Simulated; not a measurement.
Level of theory: DFT PBE, scalar-relativistic, plane waves, PAW. All cells share a 420 eV cutoff and Γ-centred k meshes spaced about 0.3 Å⁻¹ or finer (0.25 for metals, 2π included). No spin polarisation in the final relaxations.

All energies are static (0 K, no zero-point motion). All come from trial cells, and lower structures may exist.

Question: Which of these relaxed structures of TeSe3 is the lowest in energy?
A.

Space group Cmmm (No. 65). a = 5.848 Å, b = 8.286 Å, c = 4.142 Å, α = 90.00°, β = 90.00°, γ = 90.00°
```
atom  site  symmetry       x       y       z
  Te    2d       mmm  0.0000  0.0000  0.5000
  Se    2c       mmm  0.5000  0.0000  0.5000
  Se    4i       m2m  0.5000  0.7515  0.0000
```

B.

Space group P6/mmm (No. 191). a = 6.235 Å, b = 6.235 Å, c = 2.879 Å, α = 90.00°, β = 90.00°, γ = 120.00°
```
atom  site  symmetry       x       y       z
  Te    1a     6/mmm  0.0000  0.0000  0.0000
  Se    3f       mmm  0.5000  0.0000  0.0000
```

C.

Space group P4/mmm (No. 123). a = 2.951 Å, b = 2.951 Å, c = 11.871 Å, α = 90.00°, β = 90.00°, γ = 90.00°
```json
{"atom": "Te", "site": "1a", "symmetry": "4/mmm", "x": "0.0000", "y": "0.0000", "z": "0.0000"}
{"atom": "Se", "site": "2g", "symmetry": "4mm", "x": "0.0000", "y": "0.0000", "z": "0.2747"}
{"atom": "Se", "site": "1b", "symmetry": "4/mmm", "x": "0.0000", "y": "0.0000", "z": "0.5000"}
```

Answer: A. It has space group Cmmm (No. 65); the next, C, with space group P4/mmm (No. 123), lies 66 meV/atom higher. Counting Se atoms around Te (those within 1.25 times the shortest such distance or 1.15 times the sum of covalent radii; the shortest distance is added where it is long for a bond), the lowest has Te 6 and the next has Te 2 from 3.3 Å. The next holds Te–Te nets (shortest 2.95 Å); in the lowest the shortest Te–Te distance is 4.14 Å. Even the lowest lies +0.13 eV/atom against the elements.

Spin–orbit coupling, which can matter for Te, is left out. The Cmmm cell has imaginary phonons, to 68i cm⁻¹ on its k mesh, which in a cell without a gap can be an artefact. Without a clear test, and held by symmetry: P4/mmm and P6/mmm. Some types were kept out of the candidates beforehand, so the set may lack a known form.

Time and hardware: 6 of the runs behind this (PBE cell relaxation; inputs of 4 to 8 atoms) needed 24 s to 3.7 min of wall time each (median 1.9 min), on one thread of Arm Neoverse V1. Launch command: `dft run input.yaml --threads 1 --pin off --max-ram 2560MiB --backend cpu --events-out ev --progress --plain --runs-dir out`. The hosts were shared, so the times are rough. The program was a development build.
